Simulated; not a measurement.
As (puckered monolayer): the band gap by level of theory

All numbers come from a plane-wave code. Non-magnetic throughout. Whether this structure exists isn't addressed.

Structure: As as a puckered monolayer, at its r2SCAN minimum. In-plane lattice: a = 4.807 Å, b = 3.634 Å, γ = 90.0°; thickness between the outer nuclei 2.36 Å. Around As lie 3 As at 2.47 Å.

```xyz
4
Lattice="4.8073 0.0000 0.0000 0.0000 3.6339 0.0000 0.0000 0.0000 28.2704" Properties=species:S:1:pos:R:3 pbc="T T F"
As    0.3655    0.0000   10.6786
As    2.0381    1.8169   10.6786
As    2.7692    1.8169    8.3214
As    4.4418    0.0000    8.3214
```
Two periodic directions, a and b.

Relaxed lattice by functional, symmetry kept:
```json
{"functional": "PBE", "k mesh": "6×6×1", "a (Å)": "4.731", "b (Å)": "3.692", "thickness (Å)": "2.40"}
{"functional": "r2SCAN", "k mesh": "6×6×1", "a (Å)": "4.807", "b (Å)": "3.634", "thickness (Å)": "2.36"}
{"functional": "PBEsol", "k mesh": "6×6×1", "a (Å)": "4.363", "b (Å)": "3.720", "thickness (Å)": "2.40"}
{"functional": "LDA", "k mesh": "6×6×1", "a (Å)": "4.290", "b (Å)": "3.706", "thickness (Å)": "2.39"}
{"functional": "HSE06", "k mesh": "4×4×1", "a (Å)": "4.493", "b (Å)": "3.725", "thickness (Å)": "2.37"}
```

On this one geometry the levels give:
```tsv
level	k mesh	gap (eV)	kind	edges	least direct gap (eV)
LDA	6×8×1	0.86	direct	Γ	0.86
PBE	6×8×1	0.92	direct	Γ	0.92
PBE+SOC	6×8×1	0.90	direct	Γ	0.90
r2SCAN	6×8×1	1.14	direct	Γ	1.14
r2SCANh	4×6×1	1.60	direct	Γ	1.60
HSE06	4×6×1	1.52	direct	Γ	1.52
HSE06+SOC	4×4×1	1.49	direct	Γ	1.49
PBE0	4×6×1	2.19	direct	Γ	2.19
r2SCAN0	4×6×1	2.31	direct	Γ	2.31
```
PBE, PBE+SOC: smearing of 0.02 eV; the others have fixed occupations.
Wave cutoffs: 420 eV, 500 eV (r2SCAN, r2SCANh, r2SCAN0).

The HSE06 gap is direct at Γ: 1.52 eV. Spin-orbit coupling changes the PBE gap by -0.02 eV, to 0.90 eV.

r2SCAN covers 36 % of the step from PBE to HSE06. All these functionals give a gap of the same kind, direct.

Only the levels marked +SOC include spin-orbit coupling.

The meshes of the hybrids are coarse, so their gaps aren't converged to the digits shown.

Cost: 14 timed runs behind this (inputs of 4 atoms) took 5.7 s to 2.1 min of wall time each (median 28 s), on 2 threads of AMD EPYC 7R13 (Zen 3), plus one NVIDIA H100 GPU for 11 of the runs. For example: LDA single point, 9.5 s on 2 threads; r2SCAN single point, 21 s on 2 threads; r2SCAN relaxation, 27 s on one NVIDIA H100 GPU, with 2 threads; PBE0 single point, 38 s on one NVIDIA H100 GPU, with 2 threads; r2SCANh single point, 53 s on one NVIDIA H100 GPU, with 2 threads; HSE06 relaxation, 2.1 min on one NVIDIA H100 GPU, with 2 threads. Each time covers all that its run computed. The hosts were shared, and the program was a development build.
